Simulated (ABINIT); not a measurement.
# YN (P-6m2) in ABINIT: reference runs

Aim: a first look at YN with PBE, on the cell as given and on a disturbed one.

Everything below comes from runs of ABINIT 10.8.3 (patched build). Logs are shortened: lines on timing, memory, paths and dates and some standing lists are left out, and cuts for length are marked. The log counts tension as positive stress, the text compression.

## (1) The structure

It takes space group P-6m2 (No. 187, hexagonal). Conventional cell: a = 3.355 Å, b = 3.355 Å, c = 3.053 Å, α = 90.00°, β = 90.00°, γ = 120.00°. Around Y (site symmetry -6m2) lie 6 N at 2.47 Å. Around N (site symmetry -6m2) lie 6 Y at 2.47 Å.

The cell was built by a generator and needn't be a form met in nature.

## (2) Single point, PBE

File run.abi:

```
# Pseudopotentials
pp_dirpath "./"
pseudos "Y.GGA_PBE-JTH.xml, N.GGA_PBE-JTH.xml"

# Structure
acell 3*1.0 Angstrom
rprim
     3.3548900000     0.0000000000     0.0000000000
    -1.6774400000     2.9054200000     0.0000000000
     0.0000000000     0.0000000000     3.0527200000
ntypat 2
znucl 39 7
natom 2
typat 1 2
xred
     0.6666700000     0.3333300000     0.0000000000
     0.3333300000     0.6666700000     0.5000000000

# Plane-wave basis
ecut 26.0
pawecutdg 48.0
pawxcdev 0

# k points
kptopt 1
ngkpt 9 9 9
nshiftk 1
shiftk 0.0 0.0 0.0

# Exchange and correlation
ixc 11

# Bands and occupations
nband 12
occopt 3
tsmear 0.00183747

# SCF cycle
nstep 100
tolvrs 1.0e-9

# Output
iomode 3
prtwf 0
prteig 0
prtebands 0
enunit 2
prtden 1
prtvha 1
prtvclmb 1
prtpot 1
```

Potentials or basis: JTH PAW PBE v2.0.

Started as:

```
$ abinit run.abi > log 2>&1
```

run.abo:

```text
.Version 10.8.3 of ABINIT
 Symmetries : space group Am m 2 (# 38); Bravais oC (1-face-center ortho.)
================================================================================
 Values of the parameters that define the memory need of the present run
     intxc =       0    ionmov =       0      iscf =      17    lmnmax =      18
     lnmax =       6     mgfft =      30  mpssoang =       3    mqgrid =    3001
     natom =       2  nloc_mem =       2    nspden =       1   nspinor =       1
    nsppol =       1      nsym =       4    n1xccc =       1    ntypat =       2
    occopt =       3   xclevel =       2
       mpw =        1291          nfft =       27000          nkpt =         125
 PAW method is used; the additional fine FFT grid is defined by:
   mgfftf=        40    nfftf =     57600
================================================================================
================================================================================

--------------------------------------------------------------------------------
------------- Echo of variables that govern the present computation ------------
--------------------------------------------------------------------------------
 -outvars: echo values of preprocessed input variables --------
            acell      6.3398209475E+00  6.3398209475E+00  5.7688047391E+00 Bohr
              amu      8.89058500E+01  1.40067400E+01
             ecut      2.60000000E+01 Hartree
           enunit           2
                       outvar_i_n : Printing only first  50 k-points.
              ixc          11
                       outvar_i_n : Printing only first  50 k-points.
         kptrlatt        9    0    0      0    9    0      0    0    9
          kptrlen      5.19192427E+01
            natom           2
            nband          12
            ngfft          30      30      30
          ngfftdg          40      40      36
             nkpt         125
            nstep         100
             nsym           4
           ntypat           2
                       prtocc : prtvol=0, do not print more k-points.
           occopt           3
        pawecutdg      4.80000000E+01 Hartree
         pawxcdev           0
        prtebands           0
           prteig           0
           prtpot           1
         prtvclmb           1
           prtvha           1
            prtwf           0
            rprim      1.0000000000E+00 -6.3794496291E-07  0.0000000000E+00
                      -4.9999832548E-01  8.6602637057E-01  0.0000000000E+00
                       0.0000000000E+00  0.0000000000E+00  1.0000000000E+00
          spgroup          38
           tolvrs      1.00000000E-09
           tsmear      1.83747000E-03 Hartree
            typat      1  2
           useylm           1
                       outvars : Printing only first  50 k-points.
           xangst      1.6774630292E+00  9.6846293517E-01  0.0000000000E+00
                      -1.3029202643E-05  1.9369570648E+00  1.5263600000E+00
            xcart      3.1699457115E+00  1.8301297106E+00  0.0000000000E+00
                      -2.4621624635E-05  3.6603183702E+00  2.8844023695E+00
             xred      6.6667000000E-01  3.3333000000E-01  0.0000000000E+00
                       3.3333000000E-01  6.6667000000E-01  5.0000000000E-01
            znucl       39.00000    7.00000

================================================================================

 chkinp: Checking input parameters for consistency.

================================================================================
== DATASET  1 ==================================================================

--- !DatasetInfo
iteration_state: {dtset: 1, }
dimensions: {natom: 2, nkpt: 125, mband: 12, nsppol: 1, nspinor: 1, nspden: 1, mpw: 1291, }
cutoff_energies: {ecut:  26.0, pawecutdg:  48.0, }
electrons: {nelect:   1.60000000E+01, charge:   0.00000000E+00, occopt:   3.00000000E+00, tsmear:   1.83747000E-03, }
meta: {optdriver: 0, ionmov: 0, optcell: 0, iscf: 17, paral_kgb: 0, }
...

 Exchange-correlation functional for the present dataset will be:
  GGA: Perdew-Burke-Ernzerhof functional - ixc=11
  J.P.Perdew, K.Burke, M.Ernzerhof, PRL 77, 3865 (1996)

 Real(R)+Recip(G) space primitive vectors, cartesian coordinates (Bohr,Bohr^-1):
 R(1)=  6.3398209 -0.0000040  0.0000000  G(1)=  0.1577332  0.0910669  0.0000000
 R(2)= -3.1698999  5.4904521  0.0000000  G(2)=  0.0000001  0.1821344  0.0000000
 R(3)=  0.0000000  0.0000000  5.7688047  G(3)=  0.0000000  0.0000000  0.1733461
 Unit cell volume ucvol=  2.0080327E+02 bohr^3
 Angles (23,13,12)=  9.00000000E+01  9.00000000E+01  1.19999926E+02 degrees

 Coarse grid specifications (used for wave-functions):

[... 54 lines left out ...]
  sigma(1 1)=  1.91410777E-06  sigma(3 2)=  0.00000000E+00
  sigma(2 2)=  1.92047179E-06  sigma(3 1)=  0.00000000E+00
  sigma(3 3)=  1.99408511E-06  sigma(2 1)=  5.51143088E-09

--- !ResultsGS
iteration_state: {dtset: 1, }
comment   : Summary of ground state results
lattice_vectors:
- [  6.3398209,  -0.0000040,   0.0000000, ]
- [ -3.1698999,   5.4904521,   0.0000000, ]
- [  0.0000000,   0.0000000,   5.7688047, ]
lattice_lengths: [   6.33982,    6.33982,    5.76880, ]
lattice_angles: [ 90.000,  90.000, 120.000, ] # degrees, (23, 13, 12)
lattice_volume:   2.0080327E+02
convergence: {deltae:  1.606E-12, res2:  3.397E-12, residm:  1.991E-04, diffor: null, }
etotal    :  -4.88330673E+01
entropy   :   0.00000000E+00
fermie    :   3.63578042E-01
cartesian_stress_tensor: # hartree/bohr^3
- [  1.91410777E-06,   5.51143088E-09,   0.00000000E+00, ]
- [  5.51143088E-09,   1.92047179E-06,   0.00000000E+00, ]
- [  0.00000000E+00,   0.00000000E+00,   1.99408511E-06, ]
pressure_GPa:  -5.7162E-02
xred      :
- [  6.6667E-01,   3.3333E-01,   0.0000E+00,  Y]
- [  3.3333E-01,   6.6667E-01,   5.0000E-01,  N]
cartesian_forces: # hartree/bohr
- [ -1.94346223E-06,   1.12206177E-06,  -0.00000000E+00, ]
- [  1.94346223E-06,  -1.12206177E-06,  -0.00000000E+00, ]
force_length_stats: {min:   2.24411855E-06, max:   2.24411855E-06, mean:   2.24411855E-06, }
...

 Integrated electronic density in atomic spheres:
 ------------------------------------------------
 Atom  Sphere_radius  Integrated_density
    1        2.22007          8.11556606
    2        1.20497          2.50080891

================================================================================

 ----iterations are completed or convergence reached----

 Mean square residual over all n,k,spin=   56.903E-08; max=  19.914E-05
 reduced coordinates (array xred) for    2 atoms
       0.666670000000      0.333330000000      0.000000000000
       0.333330000000      0.666670000000      0.500000000000
 rms dE/dt=  1.0060E-05; max dE/dt=  1.2402E-05; dE/dt below (all hartree)
    1       0.000012240108     -0.000012240108      0.000000000000
    2      -0.000012402306      0.000012402306      0.000000000000

 cartesian coordinates (angstrom) at end:
    1      1.67746302920264     0.96846293517427     0.00000000000000
    2     -0.00001302920264     1.93695706482573     1.52636000000000

 cartesian forces (hartree/bohr) at end:
    1     -0.00000194346223     0.00000112206177    -0.00000000000000
    2      0.00000194346223    -0.00000112206177    -0.00000000000000
 frms,max,avg= 1.2956424E-06 1.9434622E-06   1.279E-08 -7.385E-09  0.000E+00 h/b

 cartesian forces (eV/Angstrom) at end:
    1     -0.00009993684583     0.00005769873617    -0.00000000000000
    2      0.00009993684583    -0.00005769873617    -0.00000000000000
 frms,max,avg= 6.6624613E-05 9.9936846E-05   6.578E-07 -3.798E-07  0.000E+00 e/A
 length scales=  6.339820947475  6.339820947475  5.768804739081 bohr
              =  3.354888764333  3.354888764333  3.052720000000 angstroms
 Fermi (or HOMO) energy (hartree) =   0.36358   Average Vxc (hartree)=  -0.41382
 Eigenvalues (hartree) for nkpt= 125  k points:
 kpt#   1, nband= 12, wtk=  0.00137, kpt=  0.0000  0.0000  0.0000 (reduced coord)
  -1.17209   -0.42444   -0.42444   -0.41543   -0.12488    0.30143    0.30143    0.36131
   0.36552    0.47390    0.57388    0.57389
      occupation numbers for kpt#   1
   2.00000    2.00000    2.00000    2.00000    2.00000    2.00000    2.00000    1.54915
   0.51634    0.00000    0.00000    0.00000
 prteigrs : prtvol=0 or 1, do not print more k-points.

 Fermi (or HOMO) energy (eV) =   9.89346   Average Vxc (eV)= -11.26069
 Eigenvalues (   eV  ) for nkpt= 125  k points:
 kpt#   1, nband= 12, wtk=  0.00137, kpt=  0.0000  0.0000  0.0000 (reduced coord)
 -31.89413  -11.54973  -11.54972  -11.30450   -3.39827    8.20232    8.20237    9.83175
   9.94624   12.89552   15.61605   15.61632
 prteigrs : prtvol=0 or 1, do not print more k-points.

--- !EnergyTerms
iteration_state     : {dtset: 1, }
comment             : Components of total free energy in Hartree
kinetic             :  1.67704510818855E+01
hartree             :  7.09391110870942E+00
xc                  : -1.07486519292714E+01
Ewald energy        : -4.21929831293158E+01
psp_core            :  1.44829958619714E+00
local_psp           : -3.24631998879686E+01
PAW spherical_terms :  1.12591279624387E+01
internal            : -4.88330452073252E+01
'-kT*entropy'       : -2.21030998277271E-05
total_energy        : -4.88330673104250E+01
total_energy_eV     : -1.32881545615996E+03
...

--- !EnergyTermsDC
iteration_state     : {dtset: 1, }
comment             : '"Double-counting" decomposition of free energy'
band_energy         : -3.43349881329173E+00
Ewald energy        : -4.21929831293158E+01
psp_core            :  1.44829958619714E+00
xc_dc               : -7.04683940514176E+00
PAW spherical_terms :  2.39197660832365E+00
internal            : -4.88330451532285E+01
'-kT*entropy'       : -2.21030998277271E-05
total_energy_dc     : -4.88330672563283E+01
total_energy_dc_eV  : -1.32881545468792E+03
...

--- !EnergyTermsWithPAWCore
iteration_state     : {dtset: 1, }
comment             : 'Components of total free energy, including PAW core contributions'
Total energy        : -3.44021281526683E+03
Total energy DC     : -3.44021281521273E+03
Total energy (eV)   : -9.36129596845993E+04
Total energy DC (eV): -9.36129596831272E+04
...

 Cartesian components of stress tensor (hartree/bohr^3)
  sigma(1 1)=  1.91410777E-06  sigma(3 2)=  0.00000000E+00
  sigma(2 2)=  1.92047179E-06  sigma(3 1)=  0.00000000E+00
  sigma(3 3)=  1.99408511E-06  sigma(2 1)=  5.51143088E-09

-Cartesian components of stress tensor (GPa)         [Pressure= -5.7162E-02 GPa]
- sigma(1 1)=  5.63149950E-02  sigma(3 2)=  0.00000000E+00
- sigma(2 2)=  5.65022307E-02  sigma(3 1)=  0.00000000E+00
- sigma(3 3)=  5.86680093E-02  sigma(2 1)=  1.62151895E-04

== END DATASET(S) ==============================================================
================================================================================

 -outvars: echo values of variables after computation  --------
            acell      6.3398209475E+00  6.3398209475E+00  5.7688047391E+00 Bohr
           etotal     -4.8833067256E+01
            fcart     -1.9434622268E-06  1.1220617716E-06 -0.0000000000E+00
                       1.9434622268E-06 -1.1220617716E-06 -0.0000000000E+00
            rprim      1.0000000000E+00 -6.3794496291E-07  0.0000000000E+00
                      -4.9999832548E-01  8.6602637057E-01  0.0000000000E+00
                       0.0000000000E+00  0.0000000000E+00  1.0000000000E+00
           strten      1.9141077739E-06  1.9204717883E-06  1.9940851055E-06
                       0.0000000000E+00  0.0000000000E+00  5.5114308828E-09
           xangst      1.6774630292E+00  9.6846293517E-01  0.0000000000E+00
                      -1.3029202643E-05  1.9369570648E+00  1.5263600000E+00
             xred      6.6667000000E-01  3.3333000000E-01  0.0000000000E+00
                       3.3333000000E-01  6.6667000000E-01  5.0000000000E-01
 Calculation completed.
```

Run time: 70 s. Hardware: 1 thread of Arm Neoverse V1, shared host; peak memory 0.17 GiB.

Results:

```
Free energy                                           : -1328.8155 eV
Pressure                                              : -0.1 GPa
Band gap on the k mesh                                : 0.11 eV, direct
Valence electrons inside the program's atomic spheres : Y 8.12; N 2.50
```

Levels at points of the mesh, in eV from the valence-band top:
```
           k point  band 5  band 6  band 7  band 8  band 9  band 10  band 11  band 12
(0.00, 0.00, 0.00)  -13.23   -1.63   -1.63    0.00    0.11     3.06     5.78     5.78
```

Caveat: an odd mesh through Γ misses points on the zone boundary, where band edges often lie.

## (3) Single point, PBE (atoms moved at random, drawn with an rms of 0.05 Å)

File run.abi:

```
# Pseudopotentials
pp_dirpath "./"
pseudos "Y.GGA_PBE-JTH.xml, N.GGA_PBE-JTH.xml"

# Structure
acell 3.35489 3.3548875287 3.05272 Angstrom
rprim
     1.0000000000     0.0000000000     0.0000000000
    -0.4999988780     0.8660260516     0.0000000000
     0.0000000000     0.0000000000     1.0000000000
ntypat 2
znucl 39 7
natom 2
typat 1 2
xred
     0.6757360000     0.3470870000     0.0096590000
     0.3443230000     0.6930780000     0.4939820000
chkprim 0
chksymtnons 0
tolsym 1.0e-6

# Plane-wave basis
ecut 26.0
pawecutdg 48.0
pawxcdev 0

# k points
kptopt 1
ngkpt 9 9 9
nshiftk 1
shiftk 0.0 0.0 0.0

# Exchange and correlation
ixc 11

# Bands and occupations
nband 12
occopt 3
tsmear 0.05 eV

# SCF cycle
nstep 100
tolvrs 1.0e-9

# Output
iomode 3
prtwf 0
prteig 0
prtebands 0
enunit 2
prtden 1
prtvha 1
prtvclmb 1
prtpot 1
```

Potentials or basis: JTH PAW PBE v2.0.

Started as:

```
$ abinit run.abi > log 2>&1
```

It took 3.1 min on 1 thread of Arm Neoverse V1, shared host; peak memory 0.31 GiB.

It converged, with:

* Free energy: -1328.8155 eV
* Pressure: 0.1 GPa
* Largest force: 0.142 eV/Å
* Band gap on the k mesh: 0.53 eV, indirect (least direct gap 0.54 eV)
* Valence electrons inside the program's atomic spheres: Y 8.12; N 2.51

Forces on the atoms (eV/Å):
```
Y   -0.041  0.115  0.072
N    0.041 -0.115 -0.072
```

Stress tensor (GPa, compression positive):
```
 0.17 -0.01  0.03
-0.01  0.05 -0.09
 0.03 -0.09  0.00
```

Levels at points of the mesh, in eV from the valence-band top:
| k point | band 6 | band 7 | band 8 | band 9 | band 10 | band 11 |
| --- | --- | --- | --- | --- | --- | --- |
| (0.00, 0.00, 0.00) | -1.47 | -1.40 | -0.01 | 0.53 | 3.26 | 5.86 |

Caveat: an odd mesh through Γ misses points on the zone boundary, where band edges often lie.
